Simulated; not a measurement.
# LaCoO3: the cost of one run

Method: DFT LDA+U (U_eff = 3 eV on Co d), plane waves, PAW, no spin–orbit coupling unless a run says so.

## 1. Starting point

It takes space group Pm-3m (No. 221, cubic). The conventional cell has a = 3.820 Å, b = 3.820 Å, c = 3.820 Å, α = 90.00°, β = 90.00°, γ = 90.00°. La (site symmetry m-3m) has 12 O at 2.70 Å as nearest neighbours. Co (site symmetry m-3m) has 6 O at 1.91 Å as nearest neighbours. Around O (site symmetry 4/mmm) lie 2 Co at 1.91 Å and 4 La at 2.70 Å.

As a file:

```cif
data_structure
_symmetry_space_group_name_H-M 'Pm-3m'
_symmetry_Int_Tables_number 221
_cell_length_a 3.8200
_cell_length_b 3.8200
_cell_length_c 3.8200
_cell_angle_alpha 90.000
_cell_angle_beta 90.000
_cell_angle_gamma 90.000
_cell_volume 55.74
loop_
_atom_site_label
_atom_site_type_symbol
_atom_site_symmetry_multiplicity
_atom_site_Wyckoff_symbol
_atom_site_fract_x
_atom_site_fract_y
_atom_site_fract_z
_atom_site_occupancy
La1 La 1 a 0.00000 0.00000 0.00000 1
Co1 Co 1 b 0.50000 0.50000 0.50000 1
O1 O 3 c 0.00000 0.50000 0.50000 1
```

An earlier series on this cell reached its lowest free state from «ferromagnetic start, free, symmetry kept, no search», perhaps among other starts (it ended without moments).

## 2. No spin polarisation

The input, input.yaml:

```yaml
crystal:
  lattice:
    - [3.82000073, 0.0, 0.0]
    - [0.0, 3.82000073, 0.0]
    - [0.0, 0.0, 3.82000073]
  atoms:
    - { symbol: La, position: [0.0, 0.0, 0.0] }
    - { symbol: Co, position: [0.5, 0.5, 0.5] }
    - { symbol: O, position: [0.0, 0.5, 0.5] }
    - { symbol: O, position: [0.5, 0.5, 0.0] }
    - { symbol: O, position: [0.5, 0.0, 0.5] }
basis:
  ecutwfc: 420
  ecutrho_ratio: 4
kpoints:
  mp_grid: { grid: [5, 5, 5] }
hamiltonian:
  xc: lda
  hubbard: { sites: [{ site: 1, l: d, u_eff: 3.0 }] }
scf:
  occupations: { method: gaussian, width: 0.05 }
  lower_state_search: "off"
  max_iter: 150
output:
  forces: true
  stress: true
  eigenvalues: true
  populations: true
  hubbard: { sites: [{ site: 1, l: d }] }
```

Started as:

```sh
$ dft run input.yaml --threads 4 --pin off --max-ram 6144MiB --backend cpu --events-out ev --progress --plain --runs-dir out
```

Q: Estimate wall time and peak memory on 4 threads of Arm Neoverse V1, shared host.

About 1.4 s, with a peak of 0.38 GiB.
